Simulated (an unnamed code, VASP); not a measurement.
## Ni: VASP beside the unnamed code

The input INCAR:

```
PREC     = Accurate       # precision mode
ENCUT    = 520            # plane-wave cutoff, eV
EDIFF    = 1E-7           # SCF threshold, eV
ISMEAR   = -1             # smearing method
SIGMA    = 0.1            # smearing width, eV
LREAL    = F              # projectors in reciprocal space
LASPH    = T              # aspherical terms in the spheres
NELM     = 80             # most SCF steps
ALGO     = Normal         # electronic algorithm
ISIF     = 2              # what is computed and relaxed
LWAVE    = F              # write WAVECAR
LCHARG   = F              # write CHGCAR
GGA      = PE             # functional
NBANDS   = 17             # bands
```

Contents of KPOINTS:

```
Automatic mesh
0
Gamma
  12 12 12
```

POSCAR

```
Ni
1.0
    0.0000000000      2.4786305769      2.4786305769
    2.4786305769      0.0000000000      2.4786305769
    2.4786305769      2.4786305769      0.0000000000
Ni
2
Direct
    0.1250000000      0.1250000000      0.1250000000
    0.8750000000      0.8750000000      0.8750000000
```

Input for the unnamed code:

```yaml
crystal:
  lattice:
    - [0.0, 2.4786305769, 2.4786305769]
    - [2.4786305769, 0.0, 2.4786305769]
    - [2.4786305769, 2.4786305769, 0.0]
  atoms:
    - { symbol: Ni, position: [0.125, 0.125, 0.125] }
    - { symbol: Ni, position: [0.875, 0.875, 0.875] }
hamiltonian:
  xc: pbe
  pseudopotentials:
    kind: paw
    paw:
      Ni: "pseudopotentials/Ni.paw"
basis:
  ecutwfc: 420
  fft_grid_basis: typed
kpoints:
  mp_grid: { grid: [12, 12, 12], shift: [0, 0, 0] }
magnetization:
  spin_polarized: false
scf:
  occupations: { method: fermi_dirac, width: 0.1 }
  lower_state_search: "off"
output:
  stress: true
```

Alike in both runs: task single point; functional PBE; k mesh 12 × 12 × 12; occupations fermi-dirac, width 0.1 eV; no spin polarisation.

|  | VASP | unnamed code |
| --- | --- | --- |
| version | VASP 6.6.1 | unnamed code |
| potentials or method | VASP PAW PBE potentials, release 64 (Ni) | plane waves (420 eV) with PAW, scalar-relativistic |
| plane-wave cutoff (eV) | 520 | 420 |
| valence electrons in the cell | 20 | 36 |

The unnamed code gave:

* pressure (GPa): 9.2

Q: Which values does VASP return?

A: Pressure (GPa): 9.0.

The functional is the same, so the differences come from potentials, cutoffs and numerics. The two sets of potentials don't hold the same shells in valence.

Caveats: the run has no spin polarisation. Spin polarisation is off, so any magnetic state and its effect on volume and gap are missing.

Run times:

|  | VASP | unnamed code |
| --- | --- | --- |
| wall time | not given | 4 s |
| run on | 1 core | 1 thread |
| processor | Intel Xeon Platinum 8259CL (Skylake/Cascade Lake) | Intel Xeon Platinum 8259CL (Skylake/Cascade Lake) |
| launch command | `mpirun -np 1 vasp_std > vasp.out` | `dft run input.yaml --threads 1 --pin off --max-ram 3584MiB --backend cpu --events-out ev --progress --plain --runs-dir out` |

Each time is that of a single run on a host shared with other jobs, which can slow it. A time includes anything else that the run computed. The unnamed code was a development build. These times show the scale of the cost.
